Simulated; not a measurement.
LiBH4 (Fdd2) at 2 levels of theory

One geometry, relaxed with PBE; plane waves with PAW potentials, scalar-relativistic. No spin polarisation. Gaps are the least over mesh and band path; pressure is positive in compression.

```yaml
crystal:
  lattice:
    - [0.00000, 4.03023, 6.31410]
    - [2.09825, 0.00000, 6.31410]
    - [2.09825, 4.03023, 0.00000]
  atoms:
    - { symbol: Li, position: [0.78013, 0.78013, 0.21987] }
    - { symbol: Li, position: [0.03013, 0.03013, 0.46987] }
    - { symbol: B, position: [0.19637, 0.19637, 0.80363] }
    - { symbol: B, position: [0.44637, 0.44637, 0.05363] }
    - { symbol: H, position: [0.02496, 0.47901, 0.75889] }
    - { symbol: H, position: [0.47901, 0.02496, 0.73715] }
    - { symbol: H, position: [0.12110, 0.66106, 0.24815] }
    - { symbol: H, position: [0.66106, 0.12110, 0.96969] }
    - { symbol: H, position: [0.00185, 0.28031, 0.12890] }
    - { symbol: H, position: [0.28031, 0.00185, 0.58894] }
    - { symbol: H, position: [0.49111, 0.51285, 0.22504] }
    - { symbol: H, position: [0.51285, 0.49111, 0.77099] }
```

| level | cutoff (eV) | k mesh | gap (eV) | pressure (GPa) |
| --- | --- | --- | --- | --- |
| PBE | 420 | 6×6×6 | 6.55 | 0.0 |

What comes out on the same cell with r2SCAN?

| level | cutoff (eV) | k mesh | gap (eV) | pressure (GPa) |
| --- | --- | --- | --- | --- |
| r2SCAN | 500 | 6×6×6 | 7.07 | -1.0 |

Another cell of LiBH4 relaxed alike, in Pnma, lies 39 meV/atom lower, so this cell isn't the stable form at this level.

The structure comes from a generated guess; another structure or a mixture of phases may lie lower.

Wall time of the runs, where recorded: PBE single point (12 atoms), 83 s; PBE cell relaxation (2 runs, 12 to 24 atoms), 80 s to 2.3 min each; r2SCAN single point (12 atoms), 2.7 min. They ran on one thread of Arm Neoverse V1. Launch command: `dft run input.yaml --threads 1 --pin off --max-ram 2560MiB --backend cpu --events-out ev --progress --plain --runs-dir out`. This isn't a like-for-like benchmark. The hosts were shared with other jobs. The program was a development build.
